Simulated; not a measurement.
Theory: DFT PBE, scalar-relativistic, plane waves, PAW. Cutoff 420 eV, Γ-centred meshes of about 0.25 Å⁻¹ or finer for metals and 0.3 Å⁻¹ for insulators (2π included), Gaussian smearing. No spin polarisation.

Relaxed structures of Ta₂CN₄, with energies over the first row. Coordination counts N atoms around C and Ta (those within 1.25 times the shortest such distance or 1.15 times the sum of covalent radii, 1.27 where that leaves under three; a plus sign parts nearer from farther groups).

```csv
#,form,sites,V (Å³/atom),coordination,ΔE (meV/atom)
1,Immm,"Ta 4j; C 2a; N 4i, 4i",13.3,"Ta 6, C 2",0
2,P-3m1,"Ta 2d; C 1b; N 2c, 2d",11.8,"Ta 4+3, C 2",140
```

A further structure, relaxed alike:

Space group Fd-3m:1 (No. 227). a = 8.088 Å, b = 8.088 Å, c = 8.088 Å, α = 90.00°, β = 90.00°, γ = 90.00°
```csv
atom,site,symmetry,x,y,z
Ta,16d,.-3m,0.1250,0.8750,0.3750
C,8a,-43m,0.5000,0.0000,0.5000
N,32e,.3m,0.6090,0.1090,0.3910
```

**Question.** Where does it fall in the ranking, and at what energy?

**Answer.** It is the highest, 305 meV/atom above row 1, with space group Fd-3m (No. 227) and 9.4 Å³/atom. Counting N atoms around C and Ta, this cell has Ta 6, C 4 and row 1 has Ta 6, C 2. Ta has 6 N at 2.16 Å and 6 Ta at 2.86 Å; around C lie 4 N at 1.53 Å; N has 1 C at 1.53 Å and 3 Ta at 2.16 Å.

Spin–orbit coupling, which can matter for Ta, is left out. Trial moments fell under 0.15 μB along the way in Immm, P-3m1 and Fd-3m; another start might hold them. Cells relaxed within their symmetry can be saddle points.

Wall time of the runs, where recorded: PBE single point (5 runs, 7 to 14 atoms), 7.4 to 28 s each on one thread; PBE cell relaxation (3 runs, 7 to 14 atoms), 53 s to 5.9 min each on one thread; PBE phonon run, 10 min on 3 threads. They ran on Arm Neoverse V2. Each time covers all that its run computed. The hosts were shared with other jobs. The program was a development build.
